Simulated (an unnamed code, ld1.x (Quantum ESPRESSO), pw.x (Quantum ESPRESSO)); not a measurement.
## Equation-of-state test of one TM potential (carbon (C))

* Element: carbon (C)
* Generator: ld1.x (Quantum ESPRESSO) 7.5
* Type: norm-conserving Troullier–Martins (Kleinman–Bylander form)
* Functional: PBE
* Relativity: scalar-relativistic
* Frozen core: [He]
* Valence charge: 4
* Reference configuration: 2s2 2p2
* Partial waves: 2s (bound): rc 1.10 bohr; 3d channel at -0.15 Ry: rc 1.90 bohr; 2p (bound): rc 2.00 bohr
* Local potential: the p channel
* Core correction: none

Atomic tests: cutoffs needed: 35 Ry and 90 Ry (the cutoffs (Ry, on a coarse ladder) from which the occupation-weighted sum of valence levels, in a spherical-Bessel basis at the reference potential, stays within 10 and 1 mRy of its value at 400 Ry); ghost test: no extra level below or beside the all-electron valence levels (s, d, p, f tested) (spherical-Bessel basis up to 400 Ry, 20 bohr box); largest excitation error: +585 meV (all-electron minus pseudo) for 2s1 2p0, out of 7 test configurations.

Crystal test: bcc C in pw.x 7.5, no spin, 18³ k-points, Fermi–Dirac smearing 0.01 Ry, cutoffs 110/440 Ry. The reference is all-electron LAPW (unnamed code) with the same functional, mesh and smearing; V0 and B0 come from Birch–Murnaghan fits to the pressures at five volumes. Errors are pseudo minus all-electron; Δ is the rms difference of the E(V) curves that follow from these fits, minima aligned, over ±6 % about the mean V0. Mesh and smearing are coarse, so the numbers serve the comparison and aren't converged zero-temperature values; the lattice is a test structure that the element need not adopt.

| V (Å³/atom) | P all-electron (GPa) | P pseudo (GPa) |
| --- | --- | --- |
| 6.226 | 15.56 | 27.59 |
| 6.390 | 9.46 | 20.62 |
| 6.554 | 4.10 | 14.45 |
| 6.718 | -0.60 | 9.02 |
| 6.882 | -4.71 | 4.23 |

All-electron: a0 = 2.375 Å (V0 = 6.70 Å³/atom), B0 = 182.8 GPa.

Pseudopotential: mean pressure error (GPa): +10.42. The pressure does not cross zero within the volumes sampled, so no fit is given. This is a poor potential for the solid.

Q: At the middle volume, how do free energy and pressure move when the wave cutoff is lowered (ecutrho kept at four times it)?

A:

| cutoff (Ry) | shift of F (meV/atom) | shift of P (GPa) |
| --- | --- | --- |
| 50 | +43.3 | -0.15 |
| 66 | +33.6 | -1.02 |
| 88 | +9.8 | -0.94 |

The run at the middle volume (195 k-points, 5 iterations) took about 10 s on one core of a shared host (Neoverse-V1, 32 threads, 247 GiB, load 27).
